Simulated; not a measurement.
## 5 guesses for ScGa2N3 and where they end

Theory: DFT PBE, scalar-relativistic, plane waves, PAW. Settings: cutoff 420 eV, Γ-centred meshes spaced at most about 0.3 Å⁻¹, and about 0.25 Å⁻¹ or finer for metals (2π included), Gaussian smearing. Collinear spin in cells that started with moments and kept them past the coarse steps, no spin elsewhere.

Each guess was relaxed in cell and atoms at zero pressure, within the symmetry of its start. All energies are static (0 K, no zero-point motion). Coordination counts N atoms around Ga and Sc (those within 1.25 times the shortest such distance or 1.15 times the sum of covalent radii; a plus sign parts nearer from farther groups; the shortest distance is added where it is long for a bond).

| guess | made from | start group | V start (Å³/atom) | end group | V end (Å³/atom) | coordination at the end | gap on mesh (eV) | largest moment (μB) | E over the lowest end (meV/atom) |
| --- | --- | --- | --- | --- | --- | --- | --- | --- | --- |
| 1 | random cell | P6/mmm | 14.2 | P6/mmm | 11.8 | Sc 2+6, Ga 2 | 0 | - | 933 |
| 2 | random cell | P6/mmm | 16.8 | P6/mmm | 17.2 | Sc 12 from 3.5 Å, Ga 3 | 0 | - | 1442 |
| 3 | EuB2Rh3 type | P6/mmm | 13.1 | ? | ? | ? | ? | ? | ? |
| 4 | CeGa2Ni3 type | Cmmm | 13.1 | Cmmm | 13.1 | Sc 2, Ga 4 | 0 | 0.1 | 1003 |
| 5 | NaFe2O3 type | P-3m1 | 12.8 | P-3m1 | 10.3 | Sc 6, Ga 6 | 1.36 | - | 0 |

Guess 3 as it starts:

```xyz
6
Lattice="5.5956 0.0000 0.0000 -2.7978 4.8459 0.0000 0.0000 0.0000 2.9032" Properties=species:S:1:pos:R:3 pbc="T T T"
Sc    0.0000    0.0000    0.0000
Ga    0.0000    3.2306    0.0000
Ga    2.7978    1.6153    0.0000
N     2.7978    0.0000    1.4516
N     1.3989    2.4230    1.4516
N    -1.3989    2.4230    1.4516
```

Problem. Fill in the missing row: what does this guess relax into, and where does it rank?

Solution. It ends in space group P6/mmm (No. 191), with a = 5.413 Å, c = 2.773 Å, 11.7 Å³/atom and no gap, with moments up to 0.0 μB. It lies 1.17 eV/atom over the lowest end, above guess 4 and below guess 2. Counting N atoms around Ga and Sc, this end has Sc 12 from 3.0 Å, Ga 6 and the lowest (guess 5) has Sc 6, Ga 6.

Space group P6/mmm (No. 191). a = 5.413 Å, b = 5.413 Å, c = 2.773 Å, α = 90.00°, β = 90.00°, γ = 120.00°
```
atom  site  symmetry       x       y       z
  Sc    1a     6/mmm  0.0000  0.0000  0.0000
  Ga    2c      -6m2  0.3333  0.6667  0.0000
   N    3g       mmm  0.5000  0.0000  0.5000
```

Energies over the elements count from the elements' standard structures at the same level (N₂ as a molecule), with no fitted energy shifts.

Problem. Is the lowest end bound against the elements?

Solution. Yes: its formation energy is −0.587 eV/atom. It lies below the elements, which doesn't yet make it stable against other compounds or structures.

Kohn–Sham gaps at this level usually fall short of measured ones. Another magnetic order may lie lower. Cells relaxed within their symmetry can be saddle points. A lower structure may well exist outside this small set. Some candidate types were left out of the draw beforehand, so a known form may be missing.

Timing: 5 of the runs behind this (PBE cell relaxation; inputs of 6 atoms) took 36 s to 11 min of wall time each (median 3 min), on one thread of Arm Neoverse V1. Launch command: `dft run input.yaml --threads 1 --pin off --max-ram 2560MiB --backend cpu --events-out ev --progress --plain --runs-dir out`. The hosts were shared, and the program was a development build.
